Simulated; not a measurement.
Start of a relaxation of Si₂Sn:

```xyz
3
Lattice="3.0206 0.0000 0.0000 -1.5103 2.6159 0.0000 0.0000 0.0000 7.3989" Properties=species:S:1:pos:R:3 pbc="T T T"
Si    1.5103    0.8720    1.2332
Si    0.0000    1.7439    6.1658
Sn    0.0000    0.0000    3.6995
```

Computed with DFT PBE, scalar-relativistic, plane waves, PAW. Cutoff 420 eV, Gaussian smearing, Γ-centred meshes. Cell and atoms relax first on a coarse mesh and then on a finer one. In between, the cell is made exact in the group found at 0.06 Å. In metals the finer mesh still leaves noise of several meV/atom or more. The steps can't lower the symmetry of their start. No spin polarisation.

A guess keeps its type if space group and coordination stay and the shape of the cell changes little (axis ratios within about 15 %, angles within 6°); the volume may change.

Question: Does it keep its structure type, or change into something else?

Answer: It doesn't keep its type. The symmetry stays P-3m1 (No. 164). The volume per atom grows by 6.8 %, from 19.5 to 20.8 Å³. The shortest distance goes from 3.02 Å (Si–Sn, Si–Si and Sn–Sn) to 2.41 Å (Si–Si). The ratio c/a of the conventional cell changes by a factor of 0.54. Counting neighbours within 15 % of an atom's shortest distance, the start has Si 12, Sn 12 and the end Si 3, Sn 6. In detail, at the end Si has 3 Si at 2.41 Å and 3 Sn at 2.97 Å; Sn has 6 Si at 2.97 Å.

Space group P-3m1 (No. 164). a = 3.781 Å, b = 3.781 Å, c = 5.042 Å, α = 90.00°, β = 90.00°, γ = 120.00°
| atom | site | symmetry | x | y | z |
| --- | --- | --- | --- | --- | --- |
| Si | 2d | 3m. | 0.6667 | 0.3333 | 0.1009 |
| Sn | 1b | -3m. | 0.0000 | 0.0000 | 0.5000 |

The last run used a 12×12×10 mesh (in the run's order of axes) for its 3-atom cell and Gaussian smearing of 0.10 eV. A structure relaxed within its symmetry needn't be a true minimum. Another cell of Si2Sn relaxed alike, in P-3m1, lies 103 meV/atom lower, so this cell isn't the stable form at this level.

Wall-clock times, where recorded: PBE single point (3 atoms), 1.6 s; PBE cell relaxation (4 runs, 3 to 6 atoms), 11 s to 3.9 min each. They ran on one thread of Arm Neoverse V1. Launch command: `dft run input.yaml --threads 1 --pin off --max-ram 2560MiB --backend cpu --events-out ev --progress --plain --runs-dir out`. Each time covers all that its run computed. The hosts were shared, and the program was a development build.
